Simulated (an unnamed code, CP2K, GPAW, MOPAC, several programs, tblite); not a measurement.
## What each method gives for SiS2 (CdCl2 type)

SiS2 built on the CdCl2 prototype, relaxed with r2SCAN+rVV10 in the unnamed code, was computed with several methods. Space group R-3m (No. 166), trigonal; conventional cell a = 3.282 Å, c = 17.796 Å, 18.45 Å³ an atom. Around Si lie 6 S at 2.30 Å; around S lie 3 Si at 2.30 Å. Note: simulated data, non-magnetic, for a generated structure that need not be the stable one.

```
Si S
1.0
     1.64106    0.94747    5.93190
    -1.64106    0.94747    5.93190
     0.00000   -1.89493    5.93190
Si S
1 2
Cartesian
  0.0000 0.0000 0.0000
  0.0000 0.0000 4.6203
  0.0000 0.0000 13.1754
```

Gaps and times are for a single point on this cell; volume and bulk modulus come from each method's own relaxation or energy curve at fixed shape, which is too stiff where a cell has free coordinates or axes. Times are rough, from shared hosts (Arm Neoverse V1), and each method has its own mesh and cell size. A double dagger marks a value from a curve with shape and coordinates held. PM6 (MOPAC), PM7 (MOPAC), GFN1-xTB (tblite), GFN2-xTB (tblite) treat a cluster of cells at its zone centre, which samples few k points: where these miss a band edge, the gap comes out too large for that reason alone. Gaps from k meshes are read at a limited set of points (mesh, symmetry points, PBE's band edges), so each method's own least gap may be somewhat smaller. xTB and the PM methods were fitted mostly to molecules, and can miss a solid's gap by electronvolts. Minimal bases can be far off for gaps. Curves at held shape can't give the bulk modulus of a layered or molecular crystal, so none is listed. GLLB-SC's gap includes the derivative discontinuity. d marks a direct gap, i an indirect one (no mark: not told apart), a dash a value that wasn't computed or didn't pass its checks.

| method | kind | gap (eV) | own volume (Å³/atom) | bulk modulus (GPa) | atoms computed | processor time |
| --- | --- | --- | --- | --- | --- | --- |
| light PBE (260 eV and a coarse mesh) | light plane-wave | 1.19 i | 19.07‡ | – | 3 | 0.81 s |
| GFN1-xTB (tblite) | tight binding | 4.80 | 18.56‡ | – | 81 | – |
| PBE | semilocal | 1.20 i | – | – | 3 | 5.2 s |
| GFN2-xTB (tblite) | tight binding | 3.22 | 18.24‡ | – | 81 | – |
| PBE/single zeta (GPAW) | small basis | 1.57 i | – | – | 3 | – |
| PBE/SZV (CP2K) | small basis | 2.86 i | – | – | 3 | – |
| r2SCAN | semilocal | 1.54 i | – | – | 3 | 14 s |
| PBE/DZVP (CP2K) | small basis | 1.23 i | 18.87‡ | – | 3 | – |
| PM7 (MOPAC) | semi-empirical | 5.47 | 19.02‡ | – | 81 | – |
| PM6 (MOPAC) | semi-empirical | 5.48 | – | – | 81 | – |
| GLLB-SC (GPAW) | model potential | 2.36 | – | – | 3 | – |

Against r2SCAN (1.54 eV) and with closed or daggered gaps left aside, the nearest gap at the points sampled is that of PBE/single zeta (GPAW) (+0.03 eV) and the farthest that of PM6 (MOPAC) (+3.94 eV). r2SCAN is only a yardstick of convenience: semilocal gaps usually lie below measured ones, which GLLB-SC and hybrids aim to mend.
